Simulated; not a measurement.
## GdO: what a change of kpoints.mp_grid.shift, basis.xc_grid does

Computed with a plane-wave PAW code (scalar-relativistic, PAW set soft_2): PBE, collinear spin, 420 eV cutoff, k-mesh 10×10×10. These are the settings of the reference run.

Cell:

```
CELL_PARAMETERS angstrom
0.00000 2.69346 2.69346
2.69346 0.00000 2.69346
2.69346 2.69346 0.00000
ATOMIC_POSITIONS crystal
Gd 0.00000 0.00000 0.00000
O 0.25000 0.25000 0.25000
```

The reference run of this cell is solved again as a single point with these keys changed:

| key | reference run | changed run |
| --- | --- | --- |
| kpoints.mp_grid.shift | not typed | [0.5, 0.5, 0.5] |
| basis.xc_grid | not typed | 2 |

Question: How does the changed run end?

Answer: 

| quantity | reference run | changed run |
| --- | --- | --- |
| energy, changed less reference (meV an atom) | 0 | -0.3 |
| pressure (GPa) | 0.0 | 0.0 |
| largest force (eV/Å) | 0.00 | 0.00 |
| gap on the mesh (eV) | 0.00 | 0.00 |
| moment of the cell (μB) | 7.55 | 7.56 |

The results hardly move, so these settings together matter little here, or the typed value is the one that the program takes anyway. It took 15 iterations.

Caveats: the reference run: Gd without a U keeps its half-filled shell, but its 4f levels lie too near the Fermi level; the reference run: open f or d shells may hold a state above the lowest; a single point, atoms not relaxed again.

Run times: of two timed runs behind this (inputs of 2 atoms), the shorter took 4.2 s of wall time and the longer 9.3 s, on 8 threads of Arm Neoverse V1. Among them: PBE cell relaxation, 9.3 s. Launch command: `dft run input.yaml --threads 8 --pin off --max-ram 14336MiB --backend cpu --events-out ev --progress --plain --runs-dir out`. The hosts were shared, so the times are rough. The program was a development build.
